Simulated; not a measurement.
Theory: DFT PBE, scalar-relativistic, plane waves, PAW. All cells share a 420 eV cutoff and Γ-centred k meshes spaced at most about 0.3 Å⁻¹ (about 0.25 or finer for metals, 2π included). No spin polarisation in the final relaxations.

All energies are static (0 K, no zero-point motion).

Two relaxed structures of Hf3Si2:

A.

```yaml
crystal:
  lattice:
    - [4.88994, 0.00000, 0.00000]
    - [-2.44497, 4.23481, 0.00000]
    - [0.00000, 0.00000, 5.13369]
  atoms:
    - { symbol: Hf, position: [0.33333, 0.66667, 0.00000] }
    - { symbol: Hf, position: [0.66667, 0.33333, 0.00000] }
    - { symbol: Hf, position: [0.00000, 0.00000, 0.50000] }
    - { symbol: Si, position: [0.33333, 0.66667, 0.50000] }
    - { symbol: Si, position: [0.66667, 0.33333, 0.50000] }
```

B.

```yaml
crystal:
  lattice:
    - [4.82167, 0.00000, 0.00000]
    - [0.00000, 4.82167, 0.00000]
    - [0.00000, 0.00000, 4.82167]
  atoms:
    - { symbol: Hf, position: [0.00000, 0.50000, 0.50000] }
    - { symbol: Hf, position: [0.50000, 0.00000, 0.50000] }
    - { symbol: Hf, position: [0.50000, 0.50000, 0.00000] }
    - { symbol: Si, position: [0.50000, 0.50000, 0.50000] }
    - { symbol: Si, position: [0.00000, 0.00000, 0.00000] }
```

Question: Which form is favoured at zero pressure, and by what margin per atom?

Answer: B is lower, by 97 meV/atom. A has space group P6/mmm (No. 191), 21.3 Å³/atom and no gap on its mesh; B has space group Pm-3m (No. 221), 22.4 Å³/atom and no gap. Counting Si atoms around Hf (those within 1.25 times the shortest such distance or 1.15 times the sum of covalent radii; a slash parts the counts of unlike sites), A has Hf 2/6 and B has Hf 2. The lower one is the more open, so pressure narrows the difference. Even the lower one lies +0.38 eV/atom against the reference forms of the elements (uncorrected), so neither is stable at this level. Both come from invented guesses. A third cell relaxed alike, in P-3m1, lies 0.73 eV/atom below the lower of the two.

These runs have no spin–orbit coupling, which can matter for Hf. Cells relaxed within their symmetry can be saddle points.

Cost: 3 of the runs behind this (PBE cell relaxation; inputs of 5 atoms) needed 23 s to 3.9 min of wall time each, on one thread of Arm Neoverse V2. Launch command: `dft run input.yaml --threads 1 --pin off --max-ram 2560MiB --backend cpu --events-out ev --progress --plain --runs-dir out`. The hosts were shared with other jobs. The program was a development build.
